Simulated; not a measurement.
**MoSe2: the cell at several levels of theory**

Aim: relax MoSe2 built on the 3R-MoS2 prototype with PBE-D3(BJ), r2SCAN+rVV10 and PBE-D4 and see how far the functionals disagree on the cell. This is a trial cell built on a prototype, not taken from a measured structure, and it needn't be the compound's ground state.

Code: an electronic-structure code. PAW datasets, plane waves, zero pressure. Note: simulated data, non-magnetic, for a generated structure that need not be the stable one.

## Step 1: The system as given

This is the cell as the run starts from it, not yet at rest; its lengths are not the crystal's.

The symmetry is R3m (No. 160, trigonal); conventional cell a = 3.676 Å, c = 19.677 Å, 25.58 Å³ an atom. Mo has 6 Se at 2.78 Å; Se has 3 Mo at 2.78 Å.

Coordinates:

```cif
data_structure
_symmetry_space_group_name_H-M 'R3m:H'
_symmetry_Int_Tables_number 160
_cell_length_a 3.6757
_cell_length_b 3.6757
_cell_length_c 19.6766
_cell_angle_alpha 90.000
_cell_angle_beta 90.000
_cell_angle_gamma 120.000
_cell_volume 230.23
loop_
_atom_site_label
_atom_site_type_symbol
_atom_site_symmetry_multiplicity
_atom_site_Wyckoff_symbol
_atom_site_fract_x
_atom_site_fract_y
_atom_site_fract_z
_atom_site_occupancy
Mo1 Mo 3 a 0.00000 0.00000 0.00000 1
Se1 Se 3 a 0.33333 0.66667 0.09120 1
Se2 Se 3 a 0.00000 0.00000 0.24214 1
```

## Step 2: Relaxation with PBE-D3(BJ)

The input, input.yaml:

```yaml
crystal:
  lattice:
    - [1.837844305, 1.0610799042, 6.55886132]
    - [-1.837844305, 1.0610799042, 6.55886132]
    - [0.0, -2.1221598084, 6.55886132]
  atoms:
    - { symbol: Mo, position: [0.0, 0.0, 0.0] }
    - { symbol: Se, position: [0.4245295828, 0.4245295828, 0.4245295828] }
    - { symbol: Se, position: [0.2421370838, 0.2421370838, 0.2421370838] }
kpoints:
  mp_grid: { grid: [8, 8, 8] }
hamiltonian:
  xc: pbe
  dispersion: d3bj
scf:
  occupations: { method: fermi_dirac, width: 0.02 }
relax:
  f_tol: 0.005
  cell: {}
```

Run with:

```bash
dft run input.yaml --threads 2 --pin off --max-ram 2211MiB --backend cpu --events-out ev --progress --plain --runs-dir out
```

The program printed:

```text
Warning: RAYON_NUM_THREADS=2 ignored (pool sized by the plan → 2); use --threads N
basis.fft_grid_basis auto: the FFT boxes are laid along the combinations [[1, 0, -1], [0, 1, -1], [0, 0, 1]] of the cell's own vectors, 3.676, 3.676 and 6.894 Å long. The dense box has 25×25×48 points. Along the cell's own vectors, as sized, it would have 48×48×48, 3.69 times as many. Of the 6 symmetry operations that the crystal satisfies within crystal.symmetry.tolerance (time reversal apart; of a slab, those that keep its plane) the dense box along the cell's own vectors carries 6, and the one as laid loses 4 of those. basis.fft_grid_basis: typed keeps the cell's own vectors: state it where this run's energies or levels are differenced outside the engine with another run's, or held beside a run that keeps those vectors.
Engine: dft, x86_64-unknown-linux-gnu
Pseudopotentials: kind: paw
Pseudopotential: Mo, paw, valence charge 14, recommended cutoff 420 eV (normal), Mo.paw
Pseudopotential: Se, paw, valence charge 16, recommended cutoff 420 eV (normal), Se.paw
Functional definition: PBE
  parameter kappa = 0.804
  parameter beta = 0.06672455060314922
  exchange = pbe_x(kappa = kappa, mu = beta*pi^2/3)
  correlation = pbe_c(beta = beta)
Crystal: 3 atoms, lattice volume = 76.743 Å³
Basis set: ecut = 420 eV, 1497 PW (Γ), FFT grids on a1−a3, a2−a3, a3, exchange–correlation on 50×50×96 points (8 copies of the dense FFT grid, shifted against one another)
Bands: 28, of which v1, the nominal top of the filled ones, is band 23 counted from 1 (22 counted from 0)
Symmetry: 6 space group operations
Space group: R3m (ITA 160), of the structure as read, at distance tolerance 4.2e-5 Å
k-points: 65 of 512 (time reversal used)
Non-local potential: Mo, projectors of the file, l = 0: 3, l = 1: 2, l = 2: 2, l = 3: 1
Non-local potential: Se, projectors of the file, l = 0: 2, l = 1: 2, l = 2: 3, l = 3: 1
PAW form: soft (Blöchl's): semilocal exchange-correlation on the pseudo side does not see the compensation charge
PAW one-centre angular grid: Mo, 590 points (default); XC on 64 Gauss nodes
PAW one-centre angular grid: Se, 590 points (default); XC on 64 Gauss nodes
Initial density: superposition of atomic densities (neutral atoms: chi_scale 0, normalization atom), corrected by the library's trained network
Initial wavefunctions: pseudopotential atomic-orbital guess
Functional: x = pbe(κ = 0.804, μ = 0.2195149727645171), c = pbe(β = 0.06672455060314922)
SCF iter   1: F=—  HF=-15896.118969 eV  |F-HF|=—  |Δ(HF+E_count)|=         —  Δρ=4.42e-3  dr2=1.20e-2  ethr=1.77e-3  ⟨swp⟩=5.6  Hψ=6944  notcnv=0
preconditioner: auto → Resta (q_TF=auto, 2.505 Å⁻¹)  ε∞=7.7  [insulator: Δε(μ)=0.676 eV  Ē_g=6.935 eV  σ=0.020 eV  W_gap=1.00  n_scr=22 (ndim 8)  ℏωp=18.0 eV  f_vac=0.042  D(μ)=0.00/eV (n_scr^D=0)  ε∞_Penn≈7.7]
SCF iter   2: F=—  HF=-15896.124054 eV  |F-HF|=—  |Δ(HF+E_count)|=   5.09e-3  Δρ=2.75e-3  dr2=5.10e-3  ethr=2.61e-5  ⟨swp⟩=2.0  Hψ=3067  notcnv=0  defer=45
SCF iter   3: F=—  HF=-15896.125029 eV  |F-HF|=—  |Δ(HF+E_count)|=   9.75e-4  Δρ=1.67e-3  dr2=1.78e-3  ethr=1.11e-5  ⟨swp⟩=2.2  Hψ=2328  notcnv=0  defer=45
SCF iter   4: F=—  HF=-15896.125712 eV  |F-HF|=—  |Δ(HF+E_count)|=   6.83e-4  Δρ=2.61e-4  dr2=2.92e-5  ethr=3.87e-6  ⟨swp⟩=2.0  Hψ=2368  notcnv=0  defer=45
SCF iter   5: F=—  HF=-15896.125743 eV  |F-HF|=—  |Δ(HF+E_count)|=   3.10e-5  Δρ=6.19e-5  dr2=2.12e-6  ethr=6.34e-8  ⟨swp⟩=2.6  Hψ=3077  notcnv=0  defer=45
SCF iter   6: F=—  HF=-15896.125745 eV  |F-HF|=—  |Δ(HF+E_count)|=   1.82e-6  Δρ=1.94e-5  dr2=3.34e-7  ethr=4.62e-9  ⟨swp⟩=2.0  Hψ=3203  notcnv=0  defer=45
SCF iter   7: F=-15896.125745 eV  HF=-15896.125745 eV  |F-HF|=4.83e-8  |Δ(HF+E_count)|=   1.41e-7  Δρ=8.30e-6  dr2=4.84e-8  ethr=2.17e-10  ⟨swp⟩=4.0  Hψ=6522  notcnv=0
WARN: dispersion: an atom stands within reach of a switch of its C6 between two reference coordination numbers of its element: through that C6 alone, e_disp changes by 0.025 eV or more while the distances to its neighbours run over a stretch of 0.05 Å that contains this geometry (sites counted from 0 in the run's list of atoms or, in a supercell that it derives, in that cell's: here a list of 3) — site 0 (Mo): coordination number 6.331 (about 5.95 to 6.71 with every neighbour 0.05 Å farther or nearer), switch near 6.499 between the references 1.942 (weight 1.00) and 11.056 (weight 0.00), e_disp changing by some 0.17 eV. This is how the published method behaves, and the energy and the forces stay consistent. Where you compare this geometry's total energy with another's, compare their components.e_disp too, and, where the geometries are yours to choose, keep both on one side of the switch, which a site's coordination number tells: a relaxation that ends in reach of it can search the other side under relax.adjacent_minimum: search, except where no move that the cell, the constraints and the symmetry allow carries the atom there
SCF 1 converged in 7 iterations: F = -15896.125745 eV  dr2 = 4.84e-8
relax step   1: F+E_penalty+E_count = -15896.12574482 eV  Δ(F+E_penalty+E_count) = +0.000e0 eV  max|allowed force component| = 2.520e0 eV/Å  Δτ_max = 0.0000 Å  P = -20.527 GPa  Ω = 76.743 Å³  (7 SCF iters, dr2 threshold 1.00e-7 eV, accepted)
Crystal: 3 atoms, lattice volume = 66.842 Å³
Basis set: ecut = 420 eV, 1305 PW (Γ), FFT grids on a1−a3, a2−a3, a3, exchange–correlation on 50×50×96 points (8 copies of the dense FFT grid, shifted against one another)
Initial density: handed on by an earlier stage of this run
Initial wavefunctions: those handed on with the density
iter 1 solved again at ethr=3.76e-4 eV; its pass at ethr=3.10e-3 eV (dr2=1.73e-1 eV) is discarded
SCF iter   1: F=—  HF=-15897.246970 eV  |F-HF|=—  |Δ(HF+E_count)|=         —  Δρ=1.35e-2  dr2=1.72e-1  ethr=3.76e-4  ⟨swp⟩=1.0  Hψ=9232  notcnv=0
preconditioner: auto → LDOS  [metal: Δε(μ)=0.017 eV  Ē_g=8.184 eV  σ=0.020 eV  W_gap=0.20  n_scr=22 (ndim 8)  ℏωp=19.3 eV  f_vac=0.069  D(μ)=0.46/eV (n_scr^D=2)  β→1.0]
SCF iter   2: F=—  HF=-15897.372181 eV  |F-HF|=—  |Δ(HF+E_count)|=   1.25e-1  Δρ=2.35e-2  dr2=1.04e0  ethr=3.74e-4  ⟨swp⟩=3.0  Hψ=3196  notcnv=0  recentre
preconditioner: auto → Resta (q_TF=auto, 2.564 Å⁻¹)  ε∞=6.3  [insulator: Δε(μ)=0.279 eV  Ē_g=8.399 eV  σ=0.020 eV  W_gap=0.99  n_scr=22 (ndim 8)  ℏωp=19.3 eV  f_vac=0.083  D(μ)=0.00/eV (n_scr^D=0)  ε∞_Penn≈6.3  β→0.5]
SCF iter   3: F=—  HF=-15897.223172 eV  |F-HF|=—  |Δ(HF+E_count)|=   1.49e-1  Δρ=5.08e-3  dr2=1.35e-2  ethr=3.74e-4  ⟨swp⟩=2.7  Hψ=3085  notcnv=0  defer=55
SCF iter   4: F=—  HF=-15897.222436 eV  |F-HF|=—  |Δ(HF+E_count)|=   7.37e-4  Δρ=8.45e-4  dr2=4.70e-4  ethr=2.94e-5  ⟨swp⟩=2.0  Hψ=2570  notcnv=0  defer=59
SCF iter   5: F=—  HF=-15897.222501 eV  |F-HF|=—  |Δ(HF+E_count)|=   6.52e-5  Δρ=3.44e-4  dr2=7.01e-5  ethr=1.02e-6  ⟨swp⟩=2.5  Hψ=2350  notcnv=0  defer=59
SCF iter   6: F=—  HF=-15897.222525 eV  |F-HF|=—  |Δ(HF+E_count)|=   2.44e-5  Δρ=8.64e-5  dr2=1.05e-5  ethr=1.52e-7  ⟨swp⟩=2.0  Hψ=2224  notcnv=0  defer=59
SCF iter   7: F=—  HF=-15897.222528 eV  |F-HF|=—  |Δ(HF+E_count)|=   3.10e-6  Δρ=4.51e-5  dr2=2.68e-6  ethr=2.29e-8  ⟨swp⟩=2.0  Hψ=2227  notcnv=0  defer=59
SCF iter   8: F=-15897.222528 eV  HF=-15897.222528 eV  |F-HF|=2.68e-8  |Δ(HF+E_count)|=   2.27e-7  Δρ=9.30e-6  dr2=7.98e-8  ethr=6.52e-10  ⟨swp⟩=3.1  Hψ=6798  notcnv=0
SCF 2 converged in 8 iterations: F = -15897.222528 eV  dr2 = 7.98e-8
relax step   2: F+E_penalty+E_count = -15897.22252822 eV  Δ(F+E_penalty+E_count) = -1.097e0 eV  max|allowed force component| = 9.523e-1 eV/Å  Δτ_max = 0.1818 Å  P = -4.528 GPa  Ω = 66.842 Å³  energy of the carried Pulay correction = +8.042e-4 eV  (8 SCF iters, dr2 threshold 3.00e-7 eV, accepted)
Crystal: 3 atoms, lattice volume = 60.338 Å³
Basis set: ecut = 420 eV, 1215 PW (Γ), FFT grids on a1−a3, a2−a3, a3, exchange–correlation on 50×50×96 points (8 copies of the dense FFT grid, shifted against one another)
iter 1 solved again at ethr=5.97e-4 eV; its pass at ethr=3.10e-3 eV (dr2=2.75e-1 eV) is discarded
SCF iter   1: F=—  HF=-15897.626802 eV  |F-HF|=—  |Δ(HF+E_count)|=         —  Δρ=1.06e-2  dr2=2.78e-1  ethr=5.97e-4  ⟨swp⟩=1.0  Hψ=10090  notcnv=0
preconditioner: auto → Resta (q_TF=auto, 2.608 Å⁻¹)  ε∞=6.6  [insulator: Δε(μ)=0.779 eV  Ē_g=8.539 eV  σ=0.020 eV  W_gap=1.00  n_scr=22 (ndim 8)  ℏωp=20.3 eV  f_vac=0.027  D(μ)=0.00/eV (n_scr^D=0)  ε∞_Penn≈6.6]
SCF iter   2: F=—  HF=-15897.587976 eV  |F-HF|=—  |Δ(HF+E_count)|=   3.88e-2  Δρ=6.68e-3  dr2=4.09e-2  ethr=5.97e-4  ⟨swp⟩=2.0  Hψ=2354  notcnv=0
SCF iter   3: F=—  HF=-15897.579391 eV  |F-HF|=—  |Δ(HF+E_count)|=   8.59e-3  Δρ=2.91e-3  dr2=1.81e-2  ethr=8.90e-5  ⟨swp⟩=2.1  Hψ=2684  notcnv=0  defer=9
SCF iter   4: F=—  HF=-15897.576534 eV  |F-HF|=—  |Δ(HF+E_count)|=   2.86e-3  Δρ=1.04e-3  dr2=8.13e-4  ethr=3.93e-5  ⟨swp⟩=2.9  Hψ=2773  notcnv=0  defer=14
SCF iter   5: F=—  HF=-15897.576536 eV  |F-HF|=—  |Δ(HF+E_count)|=   2.01e-6  Δρ=4.00e-4  dr2=1.40e-4  ethr=1.77e-6  ⟨swp⟩=2.0  Hψ=3233  notcnv=0  defer=14
SCF iter   6: F=—  HF=-15897.576523 eV  |F-HF|=—  |Δ(HF+E_count)|=   1.28e-5  Δρ=1.47e-4  dr2=1.72e-5  ethr=3.04e-7  ⟨swp⟩=2.0  Hψ=3219  notcnv=0  defer=14
SCF iter   7: F=—  HF=-15897.576547 eV  |F-HF|=—  |Δ(HF+E_count)|=   2.40e-5  Δρ=4.37e-5  dr2=1.27e-6  ethr=3.74e-8  ⟨swp⟩=2.0  Hψ=3232  notcnv=0  defer=14
SCF iter   8: F=-15897.576548 eV  HF=-15897.576548 eV  |F-HF|=1.08e-7  |Δ(HF+E_count)|=   6.98e-7  Δρ=1.25e-5  dr2=1.10e-7  ethr=6.52e-10  ⟨swp⟩=5.0  Hψ=6949  notcnv=0
SCF 3 converged in 8 iterations: F = -15897.576548 eV  dr2 = 1.10e-7
relax step   3: F+E_penalty+E_count = -15897.57654822 eV  Δ(F+E_penalty+E_count) = -3.540e-1 eV  max|allowed force component| = 1.023e-1 eV/Å  Δτ_max = 0.1012 Å  P = -1.250 GPa  Ω = 60.338 Å³  energy of the carried Pulay correction = +1.396e-3 eV  (8 SCF iters, dr2 threshold 3.00e-7 eV, accepted)
Crystal: 3 atoms, lattice volume = 58.749 Å³
Basis set: ecut = 420 eV, 1179 PW (Γ), FFT grids on a1−a3, a2−a3, a3, exchange–correlation on 50×50×96 points (8 copies of the dense FFT grid, shifted against one another)
iter 1 solved again at ethr=4.11e-5 eV; its pass at ethr=3.10e-3 eV (dr2=1.89e-2 eV) is discarded
SCF iter   1: F=—  HF=-15897.588834 eV  |F-HF|=—  |Δ(HF+E_count)|=         —  Δρ=2.63e-3  dr2=1.91e-2  ethr=4.11e-5  ⟨swp⟩=1.5  Hψ=9097  notcnv=0
preconditioner: auto → Resta (q_TF=auto, 2.619 Å⁻¹)  ε∞=6.6  [insulator: Δε(μ)=0.843 eV  Ē_g=8.662 eV  σ=0.020 eV  W_gap=1.00  n_scr=22 (ndim 8)  ℏωp=20.6 eV  f_vac=0.026  D(μ)=0.00/eV (n_scr^D=0)  ε∞_Penn≈6.6]
SCF iter   2: F=—  HF=-15897.586435 eV  |F-HF|=—  |Δ(HF+E_count)|=   2.40e-3  Δρ=1.65e-3  dr2=2.33e-3  ethr=4.11e-5  ⟨swp⟩=2.0  Hψ=2352  notcnv=0
SCF iter   3: F=—  HF=-15897.585976 eV  |F-HF|=—  |Δ(HF+E_count)|=   4.59e-4  Δρ=6.82e-4  dr2=1.01e-3  ethr=5.08e-6  ⟨swp⟩=2.1  Hψ=2554  notcnv=0
SCF iter   4: F=—  HF=-15897.585816 eV  |F-HF|=—  |Δ(HF+E_count)|=   1.60e-4  Δρ=2.53e-4  dr2=4.60e-5  ethr=2.19e-6  ⟨swp⟩=2.0  Hψ=2575  notcnv=0
SCF iter   5: F=—  HF=-15897.585816 eV  |F-HF|=—  |Δ(HF+E_count)|=   6.86e-7  Δρ=1.15e-4  dr2=1.03e-5  ethr=1.00e-7  ⟨swp⟩=2.0  Hψ=3164  notcnv=0
SCF iter   6: F=—  HF=-15897.585818 eV  |F-HF|=—  |Δ(HF+E_count)|=   2.51e-6  Δρ=3.36e-5  dr2=7.69e-7  ethr=2.24e-8  ⟨swp⟩=2.0  Hψ=2981  notcnv=0
SCF iter   7: F=-15897.585819 eV  HF=-15897.585819 eV  |F-HF|=2.87e-8  |Δ(HF+E_count)|=   1.21e-6  Δρ=8.43e-6  dr2=5.04e-8  ethr=6.52e-10  ⟨swp⟩=5.0  Hψ=6942  notcnv=0
SCF 4 converged in 7 iterations: F = -15897.585819 eV  dr2 = 5.04e-8
relax step   4: F+E_penalty+E_count = -15897.58581925 eV  Δ(F+E_penalty+E_count) = -9.271e-3 eV  max|allowed force component| = 6.221e-2 eV/Å  Δτ_max = 0.0172 Å  P = +0.722 GPa  Ω = 58.749 Å³  energy of the carried Pulay correction = +1.549e-3 eV  (7 SCF iters, dr2 threshold 3.00e-7 eV, accepted)
Crystal: 3 atoms, lattice volume = 59.096 Å³
iter 1 solved again at ethr=2.12e-6 eV; its pass at ethr=3.10e-3 eV (dr2=9.74e-4 eV) is discarded
SCF iter   1: F=—  HF=-15897.586633 eV  |F-HF|=—  |Δ(HF+E_count)|=         —  Δρ=6.11e-4  dr2=9.36e-4  ethr=2.12e-6  ⟨swp⟩=2.0  Hψ=8837  notcnv=0
preconditioner: auto → Resta (q_TF=auto, 2.617 Å⁻¹)  ε∞=6.6  [insulator: Δε(μ)=0.855 eV  Ē_g=8.630 eV  σ=0.020 eV  W_gap=1.00  n_scr=22 (ndim 8)  ℏωp=20.5 eV  f_vac=0.027  D(μ)=0.00/eV (n_scr^D=0)  ε∞_Penn≈6.6]
SCF iter   2: F=—  HF=-15897.586531 eV  |F-HF|=—  |Δ(HF+E_count)|=   1.02e-4  Δρ=3.47e-4  dr2=9.38e-5  ethr=2.04e-6  ⟨swp⟩=2.0  Hψ=1994  notcnv=0
SCF iter   3: F=—  HF=-15897.586515 eV  |F-HF|=—  |Δ(HF+E_count)|=   1.63e-5  Δρ=1.38e-4  dr2=3.14e-5  ethr=2.04e-7  ⟨swp⟩=2.2  Hψ=2252  notcnv=0
SCF iter   4: F=—  HF=-15897.586511 eV  |F-HF|=—  |Δ(HF+E_count)|=   4.13e-6  Δρ=5.64e-5  dr2=4.61e-6  ethr=6.83e-8  ⟨swp⟩=2.8  Hψ=3146  notcnv=0
SCF iter   5: F=—  HF=-15897.586510 eV  |F-HF|=—  |Δ(HF+E_count)|=   1.14e-6  Δρ=2.13e-5  dr2=4.12e-7  ethr=1.00e-8  ⟨swp⟩=2.6  Hψ=3207  notcnv=0
SCF iter   6: F=-15897.586510 eV  HF=-15897.586510 eV  |F-HF|=1.53e-8  |Δ(HF+E_count)|=   1.50e-7  Δρ=4.36e-6  dr2=1.77e-8  ethr=6.52e-10  ⟨swp⟩=4.1  Hψ=6392  notcnv=0
SCF 5 converged in 6 iterations: F = -15897.586510 eV  dr2 = 1.77e-8
relax step   5: F+E_penalty+E_count = -15897.58651011 eV  Δ(F+E_penalty+E_count) = -6.909e-4 eV  max|allowed force component| = 3.327e-2 eV/Å  Δτ_max = 0.0019 Å  P = -0.177 GPa  Ω = 59.096 Å³  energy of the carried Pulay correction = +1.515e-3 eV  (6 SCF iters, dr2 threshold 3.00e-7 eV, accepted)
Crystal: 3 atoms, lattice volume = 59.086 Å³
iter 1 solved again at ethr=3.54e-8 eV; its pass at ethr=3.10e-3 eV (dr2=1.63e-5 eV) is discarded
SCF iter   1: F=—  HF=-15897.586580 eV  |F-HF|=—  |Δ(HF+E_count)|=         —  Δρ=1.61e-4  dr2=1.52e-5  ethr=3.54e-8  ⟨swp⟩=2.3  Hψ=8011  notcnv=0
preconditioner: auto → Resta (q_TF=auto, 2.617 Å⁻¹)  ε∞=6.6  [insulator: Δε(μ)=0.857 eV  Ē_g=8.634 eV  σ=0.020 eV  W_gap=1.00  n_scr=22 (ndim 8)  ℏωp=20.5 eV  f_vac=0.027  D(μ)=0.00/eV (n_scr^D=0)  ε∞_Penn≈6.6]
SCF iter   2: F=—  HF=-15897.586575 eV  |F-HF|=—  |Δ(HF+E_count)|=   5.35e-6  Δρ=7.73e-5  dr2=3.32e-6  ethr=3.31e-8  ⟨swp⟩=2.5  Hψ=2736  notcnv=0
SCF iter   3: F=—  HF=-15897.586574 eV  |F-HF|=—  |Δ(HF+E_count)|=   4.51e-7  Δρ=4.05e-5  dr2=9.66e-7  ethr=7.21e-9  ⟨swp⟩=2.1  Hψ=2165  notcnv=0
SCF iter   4: F=-15897.586574 eV  HF=-15897.586574 eV  |F-HF|=8.35e-9  |Δ(HF+E_count)|=   6.44e-8  Δρ=9.34e-6  dr2=5.49e-8  ethr=4.07e-10  ⟨swp⟩=3.0  Hψ=8026  notcnv=0
SCF 6 converged in 4 iterations: F = -15897.586574 eV  dr2 = 5.49e-8
relax step   6: F+E_penalty+E_count = -15897.58657414 eV  Δ(F+E_penalty+E_count) = -6.402e-5 eV  max|allowed force component| = 1.345e-3 eV/Å  Δτ_max = 0.0021 Å  P = -0.001 GPa  Ω = 59.086 Å³  energy of the carried Pulay correction = +1.516e-3 eV  (4 SCF iters, dr2 threshold 1.87e-7 eV, accepted)
Basis set: ecut = 420 eV, 1179 PW (Γ), FFT grids on a1−a3, a2−a3, a3, exchange–correlation on 48×48×90 points (8 copies of the dense FFT grid, shifted against one another)
Initial wavefunctions: pseudopotential atomic-orbital guess (no wavefunctions were taken with the density)
iter 1 solved again at ethr=1.98e-7 eV; its pass at ethr=3.10e-3 eV (dr2=9.11e-5 eV) is discarded
SCF iter   1: F=—  HF=-15897.584875 eV  |F-HF|=—  |Δ(HF+E_count)|=         —  Δρ=2.64e-4  dr2=5.09e-6  ethr=1.98e-7  ⟨swp⟩=3.5  Hψ=11712  notcnv=0
preconditioner: auto → Resta (q_TF=auto, 2.617 Å⁻¹)  ε∞=6.6  [insulator: Δε(μ)=0.856 eV  Ē_g=8.635 eV  σ=0.020 eV  W_gap=1.00  n_scr=22 (ndim 8)  ℏωp=20.5 eV  f_vac=0.028  D(μ)=0.00/eV (n_scr^D=0)  ε∞_Penn≈6.6]
SCF iter   2: F=—  HF=-15897.584871 eV  |F-HF|=—  |Δ(HF+E_count)|=   3.40e-6  Δρ=1.39e-4  dr2=1.55e-6  ethr=1.11e-8  ⟨swp⟩=2.4  Hψ=3219  notcnv=0
SCF iter   3: F=—  HF=-15897.584875 eV  |F-HF|=—  |Δ(HF+E_count)|=   3.85e-6  Δρ=3.68e-5  dr2=3.13e-7  ethr=3.37e-9  ⟨swp⟩=2.0  Hψ=3302  notcnv=0
SCF iter   4: F=—  HF=-15897.584875 eV  |F-HF|=—  |Δ(HF+E_count)|=   8.64e-8  Δρ=9.74e-6  dr2=6.17e-8  ethr=6.80e-10  ⟨swp⟩=2.4  Hψ=2645  notcnv=0
SCF iter   5: F=—  HF=-15897.584875 eV  |F-HF|=—  |Δ(HF+E_count)|=   1.17e-9  Δρ=2.52e-6  dr2=2.48e-9  ethr=1.34e-10  ⟨swp⟩=1.5  Hψ=1933  notcnv=0
SCF iter   6: F=—  HF=-15897.584875 eV  |F-HF|=—  |Δ(HF+E_count)|=  2.56e-10  Δρ=4.20e-7  dr2=2.13e-10  ethr=5.40e-12  ⟨swp⟩=2.1  Hψ=2384  notcnv=0
SCF iter   7: F=-15897.584875 eV  HF=-15897.584875 eV  |F-HF|=3.64e-12  |Δ(HF+E_count)|=  9.46e-11  Δρ=1.04e-7  dr2=6.20e-12  ethr=1.00e-12  ⟨swp⟩=6.0  Hψ=8490  notcnv=0
SCF 7 converged in 7 iterations: F = -15897.584875 eV  dr2 = 6.20e-12
relax step   7: F+E_penalty+E_count = -15897.58487514 eV  Δ(F+E_penalty+E_count) = +1.699e-3 eV  max|allowed force component| = 1.861e-3 eV/Å  Δτ_max = 0.0000 Å  P = -0.001 GPa  Ω = 59.086 Å³  stress off target by 8.66e-4 GPa  SCF on the basis re-selected at this cell (its energy is not comparable with the rows above)  (7 SCF iters)
basis re-selected at this cell: Δ(F+E_penalty+E_count) = +1.699e-3 eV, ΔP = +0.001 GPa vs the last step (what re-selecting the basis moved, of the pressure what is left beyond the Pulay correction that the steps carried, after the strain that the cell walked since its last selection, with what the two solves' SCF thresholds leave and, on support functions, any second-order correction that the steps lacked; it is no measure of the basis error at this ecutwfc). The dense FFT grid was sized anew with the basis: this SCF ran on 24×24×45 points, the steps before it on 25×25×48, so part of this shift can come from that change (see relax.cell in the input reference). This SCF's stress stands 8.66e-4 GPa from its target on what of the cell is left free (relax.cell.stress_tol is 5.00e-2 GPa) and its largest allowed force component is 1.86e-3 eV/Å (relax.f_tol is 5.00e-3 eV/Å): within both
SCF converged after 7 iterations
Free energy (F): -15897.584875 eV
Harris-Foulkes:  -15897.584875 eV  (|F-HF|=3.64e-12)
Internal energy: -15897.584875 eV  (E = F + TS)
E sigma→0 (E₀):  -15897.584875 eV
Fermi energy:    13.346685 eV
--- Per-component energies (eV) ---
  E_band       = -794.561173
  E_kinetic    = 680.400701
  E_local      = -5699.516171  (includes V_loc(G=0)·N_el)
  E_nonlocal   = -1047.848540
  E_hartree    = 2703.108449
  E_xc         = -393.320661
  E_vxc        = -427.328391  (∫ρ·V_xc dr)
  E_paw        = -7024.149216  (= ΣΔE_a)
  E_vpaw       = 293.515486  (= ΣTr[D̂ρ^β])
  E_aug_tail   = -0.001143  (compensation charges beyond the density's cutoff)
  E_ewald      = -5114.817122
  E_disp       = -1.441174  (pairwise vdW)
  E_smearing   = -0.000000  (= −TS)
  E_closure    = -0.000000  (closes the sum)
  Σ components = -15897.584875   (vs F -15897.584875, Δ=0.00e0)
--- Forces (eV/Å), atoms counted from 1 ---
  atom   1  Mo    -0.00000000     0.00000000    -0.00069324
  atom   2  Se    -0.00000000     0.00000000     0.00186100
  atom   3  Se     0.00000000    -0.00000000    -0.00116773
  max |Σ_I F_I| component: 2.28e-8 eV/Å
--- Stress (GPa, compression-positive) ---
       -0.000866       0.000000      -0.000000
        0.000000      -0.000866      -0.000000
       -0.000000      -0.000000      -0.000101
  P = ⅓ Tr σ = -0.0006 GPa (-0.006 kbar)
--- Relaxed structure (6 steps of the walk, 6 accepted, 1 SCFs on fresh bases) ---
  F+E_penalty+E_count = -15897.58487514 eV   max|allowed force component| = 1.861e-3 eV/Å   (the final SCF, on the basis selected at the relaxed cell)
  cell:  # Å, volume = 59.0863 Å³
    - [1.6413224448229138, 0.947617955345484, 6.331524529015568]
    - [-1.6413224448229138, 0.947617955345484, 6.331524529015568]
    - [-6.873612808612546e-17, -1.895235910690968, 6.331524529015568]
  atoms:
    - { symbol: Mo, position: [-3.9204105423596115e-5, -3.920410542359609e-5, -3.92041054235961e-5] }
    - { symbol: Se, position: [0.4213148517827441, 0.4213148517827441, 0.4213148517827441] }
    - { symbol: Se, position: [0.24539101892267934, 0.2453910189226794, 0.24539101892267937] }
```

Wall time 33 s (2 threads of Intel Xeon Platinum 8375C at 2.90GHz (Ice Lake), shared host); peak memory 0.47 GiB.

The steps:

| step | energy change (meV/atom) | largest force (eV/Å) | pressure (GPa) | volume (Å³/atom) |
| --- | --- | --- | --- | --- |
| 1 | 0.0 | 2.5201 | -20.53 | 25.581 |
| 2 | -365.6 | 0.9523 | -4.53 | 22.281 |
| 3 | -483.6 | 0.1023 | -1.25 | 20.113 |
| 4 | -486.7 | 0.0622 | 0.72 | 19.583 |
| 5 | -486.9 | 0.0333 | -0.18 | 19.699 |
| 6 | -486.9 | 0.0013 | 0.00 | 19.695 |
| 7 | -486.4 | 0.0019 | 0.00 | 19.695 |

Step 7 solves the same cell on a plane-wave basis chosen anew, so the energy can jump there without a move.

The table lists every geometry solved, with passes on a fresh basis, whose energies don't compare exactly with the rows above.

```
                       before   after    change
                a (Å)   3.676   3.283  -10.69 %
                c (Å)  19.677  18.995   -3.47 %
     volume (Å³/atom)  25.581  19.695  -23.01 %
shortest distance (Å)   2.779   2.526   -9.11 %
          space group     R3m     R3m      same
```

(Continued in part 2 of 3.)
